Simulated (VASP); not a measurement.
Here is a VASP 6.6.1 calculation.

File POSCAR:

```
Ru
1.0
    0.0000000000      2.5818259214      2.5818259214
    2.5818259214      0.0000000000      2.5818259214
    2.5818259214      2.5818259214      0.0000000000
Ru
2
Direct
   -0.1250000000     -0.1250000000     -0.1250000000
    0.1250000000      0.1250000000      0.1250000000
```

The input INCAR.step1:

```
  PREC = Accurate
  ENCUT = 520
  ISMEAR = -1
  SIGMA = 0.05
  LREAL = False
  LASPH = True
  NELM = 100
  NBANDS = 21
  GGA = PE
  ALGO = Normal
  EDIFF = 1E-4
  LWAVE = True
  LCHARG = False
```

INCAR.step2

```
  PREC = Accurate
  ENCUT = 520
  EDIFF = 1E-7
  ISMEAR = -1
  SIGMA = 0.05
  LREAL = False
  LASPH = True
  NELM = 100
  ALGO = Normal
  ISIF = 2
  LWAVE = False
  LCHARG = False
  METAGGA = R2SCAN
  LMIXTAU = True
  NBANDS = 21
  ISTART = 1
```

The input KPOINTS:

```
regular mesh
0
Gamma
  10 10 10
```

Potentials or basis: VASP PAW PBE potentials, release 64 (Ru_pv).

Command:

```sh
$ cat potpaw_PBE.64/Ru_pv/POTCAR > POTCAR
$ cp INCAR.step1 INCAR
$ mpirun -np 1 vasp_std > vasp.out
$ cp INCAR.step2 INCAR
$ mpirun -np 1 vasp_std > vasp.out
```

(1) What does it give for the pressure?

(2) Estimate the band gap on the k mesh.

Answers

(1) 36.9 GPa.

(2) none (metal or under the smearing width).

Caveat: the pressure on the cell as given is tens of GPa; the PAW data sets were made with another functional, which shifts forces and pressure a little.

The r2SCAN single point behind this (2 atoms in its input) took 56 s of wall time on one MPI rank of Intel Xeon 6975P-C (Granite Rapids). The host was shared with other jobs.
